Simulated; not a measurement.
# Structure relaxation of Zn2As

Method: DFT PBE, scalar-relativistic, plane waves, PAW. Cutoff 420 eV, Γ-centred k mesh, Gaussian smearing, no spin polarisation in the final step.

Zn2As was placed on the sites of a reported ThCu2 cell (P6/mmm, No. 191), with As in place of Th, Zn in place of Cu, at a guessed volume.

```xyz
3
Lattice="4.1112 0.0000 0.0000 -2.0556 3.5604 0.0000 0.0000 0.0000 3.2457" Properties=species:S:1:pos:R:3 pbc="T T T"
Zn    0.0000    2.3736    1.6228
Zn    2.0556    1.1868    1.6228
As    0.0000    0.0000    0.0000
```

Cell and atoms relax at zero pressure; the relaxation can't lower the symmetry of the start. After a coarse first stage the cell is made exact in the group found at 0.06 Å.

Formation energies are uncorrected and refer to the elements' standard structures at the same level.

Problem. Which crystal results?

Solution. It keeps P6/mmm (No. 191). Conventional cell: a = 4.398 Å, c = 3.184 Å. Around Zn lie 3 Zn at 2.54 Å, 6 As at 3.00 Å and 2 Zn at 3.18 Å; As is coordinated by 12 Zn at 3.00 Å and 2 As at 3.18 Å.

```cif
data_structure
_symmetry_space_group_name_H-M 'P6/mmm'
_symmetry_Int_Tables_number 191
_cell_length_a 4.3976
_cell_length_b 4.3976
_cell_length_c 3.1843
_cell_angle_alpha 90.000
_cell_angle_beta 90.000
_cell_angle_gamma 120.000
_cell_volume 53.33
loop_
_atom_site_label
_atom_site_type_symbol
_atom_site_symmetry_multiplicity
_atom_site_Wyckoff_symbol
_atom_site_fract_x
_atom_site_fract_y
_atom_site_fract_z
_atom_site_occupancy
Zn1 Zn 2 d 0.33333 0.66667 0.50000 1
As1 As 1 a 0.00000 0.00000 0.00000 1
```

Problem. What are its volume, energy, density and gap?

Solution. The volume per atom is 17.78 Å³ and the density is 6.40 g/cm³. The energy over the elements is 0.25 eV/atom and the gap on the 12×12×14 mesh is 0 eV (a metal).

The final run used a 12×12×14 mesh on its 3-atom cell and 0.10 eV smearing. For metals, differences of a few meV/atom aren't resolved. A structure relaxed within its symmetry needn't be a true minimum.

Cost: 3 runs of about 0.93 core-minutes in all, on Intel Xeon 6975P-C (Granite Rapids) (shared hosts).